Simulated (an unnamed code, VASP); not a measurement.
## KBr: VASP beside the unnamed code

```xyz
2
Lattice="0.0000 3.2805 3.2805 3.2805 0.0000 3.2805 3.2805 3.2805 0.0000" Properties=species:S:1:pos:R:3 pbc="T T T"
K     0.0000    0.0000    0.0000
Br    3.2805    3.2805    3.2805
```

The cell was built by a generator and needn't be a form met in nature.

Alike in both runs: functional PBE; dispersion D3(BJ); k mesh 5 × 5 × 5; no spin polarisation.

The unnamed code relaxed the structure, and its values are those at the end. VASP's run is a single point on that final structure, the one shown.

|  | VASP | unnamed code |
| --- | --- | --- |
| version | VASP 6.6.1 | unnamed code |
| potentials or method | VASP PAW PBE potentials, release 64 (K_sv, Br) | PAW plane waves |
| plane-wave cutoff (eV) | 520 | 420 |
| occupations | fermi-dirac, width 0.1 eV | fermi-dirac |
| valence electrons in the cell | 16 | 16 |

|  | VASP | unnamed code | unnamed code less VASP |
| --- | --- | --- | --- |
| gap on the k mesh at the Fermi level (eV) | 4.48 | 4.48 | +0.002 |
| pressure (GPa) | 0.1 | 0.0 | -0.04 |
| dispersion energy (meV/atom) | -210.6 | -210.7 | -0.06 |

Expect the measured gap to be larger: semilocal functionals such as PBE lack the derivative discontinuity.
